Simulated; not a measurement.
A crystal relaxed with r2SCAN has space group P-4m2 (No. 115) and a = 3.819 Å, c = 10.630 Å.

| atom | site | x | y | z |
| --- | --- | --- | --- | --- |
| Xx | 1a | 0.0000 | 0.0000 | 0.0000 |
| Ga | 2g | 0.0000 | 0.5000 | 0.9127 |
| As | 2f | 0.5000 | 0.5000 | 0.7752 |
| Ga | 2g | 0.5000 | 0.0000 | 0.6383 |
| As | 1d | 0.0000 | 0.0000 | 0.5000 |

The r2SCAN gap is direct at Γ: 0.18 eV. With HSE06 the gap is 0.58 eV and direct, at Γ. Meshes: r2SCAN 6×6×4, HSE06 4×4×2.

Q: Which element is Xx?
A. P
B. Bi
C. N
D. Sb

A: C. Xx is N: an ordered 8-atom cell of Ga4As3N on the zincblende lattice (P-4m2). N has 4 Ga at 2.12 Å; Ga has 2 N at 2.12 Å and 2 As at 2.41 Å; As has 4 Ga at 2.40–2.41 Å; Ga has 4 As at 2.40–2.41 Å; As has 4 Ga at 2.41 Å.

All values are calculated for a non-magnetic cell, which may be hypothetical.

Spin-orbit coupling is left out.

The meshes of the hybrids are coarse, so their gaps aren't converged to the digits shown.

Time and hardware: 5 timed runs behind this (inputs of 8 atoms) took 7.8 to 65 s of wall time each (median 18 s), on 4 threads of Intel Xeon 6975P-C (Granite Rapids). The hosts were shared with other jobs. The program was a development build.
